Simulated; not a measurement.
All numbers below come from DFT PBE, scalar-relativistic, plane waves, PAW. Settings: cutoff 420 eV, Γ-centred meshes spaced at most about 0.3 Å⁻¹, and about 0.25 Å⁻¹ or finer for metals (2π included), Gaussian smearing. No spin polarisation in the final relaxations.

These are static total energies at zero pressure.

Compare these two cells of Cd5HgO6, each relaxed at this level.

A.

```
CELL_PARAMETERS angstrom
2.38977 -7.24827 0.00000
2.38977 7.24827 0.00000
0.00000 0.00000 4.77566
ATOMIC_POSITIONS crystal
Cd 0.83197 0.16803 0.00000
Cd 0.16803 0.83197 0.00000
Cd 0.50000 0.50000 0.00000
Cd 0.33374 0.66626 0.50000
Cd 0.66626 0.33374 0.50000
Hg 0.00000 0.00000 0.50000
O 0.17169 0.82831 0.50000
O 0.50000 0.50000 0.50000
O 0.82831 0.17169 0.50000
O 0.66473 0.33527 0.00000
O 0.00000 0.00000 0.00000
O 0.33527 0.66473 0.00000
```

B.

```
CELL_PARAMETERS angstrom
3.38659 0.00000 0.00000
-1.69329 2.93287 0.00000
0.00000 0.00000 16.64403
ATOMIC_POSITIONS crystal
Cd 0.66667 0.33333 0.67056
Cd 0.33333 0.66667 0.32944
Cd 0.66667 0.33333 0.16468
Cd 0.00000 0.00000 0.00000
Cd 0.33333 0.66667 0.83532
Hg 0.00000 0.00000 0.50000
O 0.33333 0.66667 0.59029
O 0.66667 0.33333 0.40971
O 0.00000 0.00000 0.24692
O 0.33333 0.66667 0.08231
O 0.66667 0.33333 0.91769
O 0.00000 0.00000 0.75308
```

Problem. Which placement of the atoms is lower in energy, and by how much?

Solution. They are level within the accuracy (under 1 meV/atom apart). The two share one framework of sites and differ in which element sits where. A has Cd and Hg ordered on rock salt sites, space group Cmmm (No. 65), 13.8 Å³/atom and no gap on its mesh; B has Cd and Hg ordered on rock salt sites, space group P-3m1 (No. 164), 13.8 Å³/atom and no gap. Counting O atoms around Cd and Hg (those within 1.25 times the shortest such distance or 1.15 times the sum of covalent radii; the shortest distance is added where it is long for a bond), A has Cd 6, Hg 6 from 2.4 Å and B has Cd 6, Hg 6 from 2.5 Å. In A, around Cd on a site of symmetry m2m lie 6 O at 2.39–2.44 Å; Hg has 6 O at 2.39–2.49 Å; O on a site of symmetry m2m is surrounded by 5 Cd at 2.35–2.39 Å and 1 Hg at 2.49 Å; 5 more sites not described. In B, around Cd on a site of symmetry 3m lie 6 O at 2.37–2.39 Å; Hg is surrounded by 6 O at 2.47 Å; O on its first site is surrounded by 3 Cd at 2.37 Å and 3 Hg at 2.47 Å; 4 more sites not described. Both come from invented guesses.

The k mesh leaves some 4 meV/atom of noise in the energy of each metallic cell. These runs have no spin–orbit coupling, which can matter for Hg. Cells relaxed within their symmetry can be saddle points.

Cost: of two of the runs behind this (PBE cell relaxation; inputs of 12 atoms), the shorter needed 4.2 min of wall time and the longer 17 min, on one thread of Intel Xeon at 2.5 GHz (Skylake/Cascade Lake). Launch command: `dft run input.yaml --threads 1 --pin off --max-ram 2560MiB --backend cpu --events-out ev --progress --plain --runs-dir out`. The hosts were shared with other jobs. The program was a development build.
